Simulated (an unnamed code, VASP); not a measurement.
One cell, several codes and potentials: Cr2O3

System: Cr2O3, 10 atoms in the cell.

```
CELL_PARAMETERS angstrom
2.47950 1.43154 4.53133
-2.47950 1.43154 4.53133
0.00000 -2.86308 4.53133
ATOMIC_POSITIONS crystal
Cr 0.34770 0.34770 0.34770
Cr 0.15230 0.15230 0.15230
Cr 0.84770 0.84770 0.84770
Cr 0.65230 0.65230 0.65230
O 0.55510 0.94490 0.25000
O 0.25000 0.55510 0.94490
O 0.94490 0.25000 0.55510
O 0.44490 0.05510 0.75000
O 0.75000 0.44490 0.05510
O 0.05510 0.75000 0.44490
```

All runs use r²SCAN; k-mesh 4×4×4 Γ-centred; Fermi–Dirac smearing of 0.05 eV; starting moments Cr1 3, Cr2 -3, Cr3 3, Cr4 -3 μB. VASP pressures are printed at a fixed basis; the unnamed code's pressures include its basis correction.

```json
{"run": "VASP, Cr_sv_GW/O_h_GW, 1000 eV", "pressure (GPa)": "-0.34", "Fy on O6 (eV/Å)": "0.097", "net moment (μB)": "0.00"}
{"run": "unnamed-code PAW soft set 1, 500 eV", "pressure (GPa)": "-0.04", "Fy on O6 (eV/Å)": "0.097", "net moment (μB)": "0.00"}
{"run": "VASP, Cr_pv/O, 680 eV", "pressure (GPa)": "0.39", "Fy on O6 (eV/Å)": "0.111", "net moment (μB)": "0.00"}
{"run": "VASP, Cr_pv/O, 520 eV", "pressure (GPa)": "0.76", "Fy on O6 (eV/Å)": "0.111", "net moment (μB)": "0.00"}
```

Question: What does the all-electron calculation give for these quantities?

Answer: unnamed-code all-electron LAPW: pressure -0.45 GPa, Fy on O6 0.092 eV/Å. All forces:

| atom | Fx (eV/Å) | Fy (eV/Å) | Fz (eV/Å) | moment (μB) |
| --- | --- | --- | --- | --- |
| Cr1 | 0.000 | 0.000 | -0.088 | 2.60 |
| Cr2 | 0.000 | 0.000 | 0.088 | -2.60 |
| Cr3 | 0.000 | 0.000 | -0.088 | 2.60 |
| Cr4 | 0.000 | 0.000 | 0.088 | -2.60 |
| O5 | 0.106 | 0.000 | 0.000 | 0.00 |
| O6 | -0.053 | 0.092 | 0.000 | 0.00 |
| O7 | -0.053 | -0.092 | 0.000 | 0.00 |
| O8 | -0.106 | 0.000 | 0.000 | 0.00 |
| O9 | 0.053 | -0.092 | 0.000 | 0.00 |
| O10 | 0.053 | 0.092 | 0.000 | 0.00 |
Site moments are counted near each atom and needn't add up to the net moment.

One magnetic order was tried; another may lie lower. Potentials made with PBE were used with another functional (at least in: VASP, Cr_sv_GW/O_h_GW, 1000 eV; VASP, Cr_pv/O, 680 eV; VASP, Cr_pv/O, 520 eV).

Launch command: `vasp_std`.
